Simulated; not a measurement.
Here is an unrelaxed guess for AlGaAs2.

```cif
data_structure
_symmetry_space_group_name_H-M 'P3m1'
_symmetry_Int_Tables_number 156
_cell_length_a 3.8564
_cell_length_b 3.8564
_cell_length_c 6.3598
_cell_angle_alpha 90.000
_cell_angle_beta 90.000
_cell_angle_gamma 120.000
_cell_volume 81.91
loop_
_atom_site_label
_atom_site_type_symbol
_atom_site_symmetry_multiplicity
_atom_site_Wyckoff_symbol
_atom_site_fract_x
_atom_site_fract_y
_atom_site_fract_z
_atom_site_occupancy
Al1 Al 1 b 0.33333 0.66667 0.99998 1
Ga1 Ga 1 c 0.66667 0.33333 0.49998 1
As1 As 1 b 0.33333 0.66667 0.37402 1
As2 As 1 c 0.66667 0.33333 0.87402 1
```

The calculation used DFT PBE, scalar-relativistic, plane waves, PAW. Cutoff 420 eV; k points 6×6×4 on the computed 4-atom cell (Γ-centred); Gaussian smearing, width 0.10 eV; no spin polarisation.

Formation energies are uncorrected and refer to the elements' standard structures at the same level.

Question: Estimate its pressure, forces and energy as it stands.

Answer: The pressure is 12.5 GPa (the mean over three directions, positive in compression), the largest force is 0.11 eV/Å, and the energy is −0.30 eV/atom against the elements. The shortest distance is 2.37 Å.

Question: Is it a good guess?

Answer: A fair one: relaxing gains about 0.11 eV/atom in 8 ionic steps and ends at −0.409 eV/atom on the finer mesh. The symmetry stays P3m1 (No. 156). The volume per atom grows by 15.2 %, from 20.5 to 23.6 Å³. The shortest distance goes from 2.37 Å (Al–As and Ga–As) to 2.48 Å (Al–As). Conventional cell: a = 4.046 Å, c = 6.660 Å. Al is surrounded by 4 As at 2.48–2.49 Å; Ga has 4 As at 2.49 Å; As on its first site has 3 Ga at 2.49 Å and 1 Al at 2.49 Å; 1 more site not described.

The last run used a 12×12×4 mesh (in the run's order of axes) for its 4-atom cell and Gaussian smearing of 0.02 eV. The reference form of As is held partly by dispersion forces, which this level lacks. The relaxation can't lower the symmetry of the start, and the grade says only how near the guess is to its own end. A structure relaxed within its symmetry needn't be a true minimum.

Wall-clock times with 4 atoms in the input, where recorded: PBE single point, 8 s; PBE cell relaxation (2 runs), 34 to 53 s each. They ran on one thread of Intel Xeon at 2.7 GHz. Launch command: `dft run input.yaml --threads 1 --pin off --max-ram 2560MiB --backend cpu --events-out ev --progress --plain --runs-dir out`. The times give a sense of scale, and aren't a controlled comparison. The hosts were shared with other jobs. The program was a development build.
